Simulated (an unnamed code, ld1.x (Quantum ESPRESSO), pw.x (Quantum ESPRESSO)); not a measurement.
# From atom to crystal: ultrasoft potential for Fe (Z = 26)

```
Element                 : iron
Generator               : ld1.x (Quantum ESPRESSO) 7.5
Type                    : ultrasoft
Functional              : PBE
Relativity              : scalar-relativistic
Frozen core             : [Ar]
Valence charge          : 8
Reference configuration : 3d6 4s1 4p1
Partial waves           : 4s (bound): rcut 2.10, rcutus 2.40 bohr; 4s channel at 1.1 Ry: rcut 2.10, rcutus 2.40 bohr; 4p (bound): rcut 1.95, rcutus 2.50 bohr; 4p channel at 4.55 Ry: rcut 1.95, rcutus 2.50 bohr; 3d (bound): rcut 1.05, rcutus 1.45 bohr; 3d channel at -0.25 Ry: rcut 1.05, rcutus 1.45 bohr
Local potential         : all-electron potential smoothed inside 1.95 bohr (lloc = -1)
Core correction         : none
Augmentation charge     : PSQ, inside the norm-conserving radii
```

Atomic tests: cutoffs needed: 50 Ry and 90 Ry (the cutoffs (Ry, on a coarse ladder) from which the occupation-weighted sum of valence levels, in a spherical-Bessel basis at the reference potential, stays within 10 and 1 mRy of its value at 400 Ry); ghost test: no extra level below or beside the all-electron valence levels (s, p, d, f tested) (spherical-Bessel basis up to 400 Ry, 20 bohr box); largest excitation error: -155 meV (all-electron minus pseudo) for 3d5 4s2 4p1, out of 7 test configurations.

Crystal test: bcc Fe in pw.x 7.5, no spin, 17³ k-points, Fermi–Dirac smearing 0.01 Ry, cutoffs 110/880 Ry. The lattice is a test structure that the element need not adopt, and mesh and smearing are coarse. Spin polarisation and strong correlation are left out, which matters for this element.

pw.x input:

```
&control
  calculation='scf', prefix='x', pseudo_dir='./', outdir='./tmp', tstress=.true., disk_io='none'
/
&system
  ibrav=0, nat=1, ntyp=1, ecutwfc=110, ecutrho=880, nbnd=11,
  occupations='smearing', smearing='fd', degauss=0.01
/
&electrons
  conv_thr=1e-09, mixing_beta=0.4, electron_maxstep=70
/
ATOMIC_SPECIES
Fe 1.0 Fe.UPF
CELL_PARAMETERS angstrom
  -1.38142994 1.38142994 1.38142994
  1.38142994 -1.38142994 1.38142994
  1.38142994 1.38142994 -1.38142994
ATOMIC_POSITIONS crystal
Fe 0.0000 0.0000 0.0000
K_POINTS automatic
17 17 17 0 0 0
```

```bash
pw.x < Fe.scf.in > Fe.scf.out
```

Task: How does the run end?

Result: It converges; the pressure is 3.10 GPa against 0.48 GPa from all-electron LAPW. The largest radius (2.50 bohr) exceeds half the bond length (2.26 bohr), so the spheres overlap, which is one possible source of error among others. The log shows:

```
     charge density cutoff     =     880.0000  Ry
     scf convergence threshold =      1.0E-09
     Exchange-correlation= PBE
     number of k points=   165  Fermi-Dirac smearing, width (Ry)=  0.0100
     iteration #  1     ecut=   110.00 Ry     beta= 0.40
     total energy              =     -42.49794301 Ry
     estimated scf accuracy    <       0.10153781 Ry
     iteration #  2     ecut=   110.00 Ry     beta= 0.40
     total energy              =     -42.52270648 Ry
     estimated scf accuracy    <       0.01079218 Ry
     iteration #  3     ecut=   110.00 Ry     beta= 0.40
     total energy              =     -42.52503717 Ry
     estimated scf accuracy    <       0.00052866 Ry
     iteration #  4     ecut=   110.00 Ry     beta= 0.40
     total energy              =     -42.52520622 Ry
     estimated scf accuracy    <       0.00003598 Ry
     iteration #  5     ecut=   110.00 Ry     beta= 0.40
     total energy              =     -42.52523335 Ry
     estimated scf accuracy    <       0.00000727 Ry
     iteration #  6     ecut=   110.00 Ry     beta= 0.40
     total energy              =     -42.52523544 Ry
     estimated scf accuracy    <       0.00000003 Ry
     iteration #  7     ecut=   110.00 Ry     beta= 0.40
     total energy              =     -42.52523546 Ry
     estimated scf accuracy    <          8.6E-09 Ry
     iteration #  8     ecut=   110.00 Ry     beta= 0.40
     the Fermi energy is    14.7720 ev
!    total energy              =     -42.52523546 Ry
     estimated scf accuracy    <          5.1E-11 Ry
     smearing contrib. (-TS)   =      -0.01273097 Ry
     The total energy is F=E-TS. E is the sum of the following terms:
     one-electron contribution =       3.09333664 Ry
     hartree contribution      =       7.70520930 Ry
     xc contribution           =      -8.70105666 Ry
     ewald contribution        =     -44.60999377 Ry
     convergence has been achieved in   8 iterations
          total   stress  (Ry/bohr**3)                   (kbar)     P=       30.96
     Message from routine punch:
     Nothing written, as per user request (disk_io='none')
```

Time and hardware: one of the runs behind this took 1.6 s of wall time on one thread of Arm Neoverse V1. The machine was shared, so the time is rough.
